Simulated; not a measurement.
# Relaxing Nb3P

Computed with DFT PBE, scalar-relativistic, plane waves, PAW. Cutoff 420 eV, Γ-centred k mesh, Gaussian smearing, no spin polarisation in the final step.

Nb3P was placed on the TiAl3 (D0_22) structure type (I4/mmm, No. 139), with P in place of Ti, Nb in place of Al, at a guessed volume.

```yaml
crystal:
  lattice:
    - [-1.95617, 1.95617, 4.36962]
    - [1.95617, -1.95617, 4.36962]
    - [1.95617, 1.95617, -4.36962]
  atoms:
    - { symbol: Nb, position: [0.50000, 0.50000, 0.00000] }
    - { symbol: Nb, position: [0.25000, 0.75000, 0.50000] }
    - { symbol: Nb, position: [0.75000, 0.25000, 0.50000] }
    - { symbol: P, position: [0.00000, 0.00000, 0.00000] }
```

Cell and atoms relax at zero pressure; the relaxation can't lower the symmetry of the start.

Formation energies are uncorrected and refer to the elements' standard structures at the same level.

Q: Describe the relaxed structure.

A: It keeps I4/mmm (No. 139). The result has the TiAl3 (D0_22) structure. Conventional cell: a = 3.790 Å, c = 9.195 Å. Around Nb on Wyckoff site b (1 atom of the primitive cell) lie 4 P at 2.68 Å and 8 Nb at 2.98 Å; Nb on Wyckoff site d (2 atoms of the primitive cell) has 4 Nb at 2.68 Å, 4 Nb at 2.98 Å and 4 P at 2.98 Å; P has 4 Nb at 2.68 Å and 8 Nb at 2.98 Å.

```
Nb P
1.0
    -1.89514    1.89514    4.59743
     1.89514   -1.89514    4.59743
     1.89514    1.89514   -4.59743
Nb P
3 1
Direct
  0.50000 0.50000 0.00000
  0.25000 0.75000 0.50000
  0.75000 0.25000 0.50000
  0.00000 0.00000 0.00000
```

Q: What are its volume, energy, density and gap?

A: The volume per atom is 16.51 Å³, the density is 7.79 g/cm³ and the energy over the elements is -0.22 eV/atom. The gap on the 16×16×16 mesh is 0 eV (a metal).

The final run used a 16×16×16 mesh on its 4-atom cell and 0.10 eV smearing. The k mesh leaves about 4 meV/atom of noise in metals. Symmetry constrained the relaxation, so the result can be a saddle point.

Cost: 2 runs of about 4.7 core-minutes in all, on Intel Xeon Platinum 8259CL (Skylake/Cascade Lake) (shared hosts).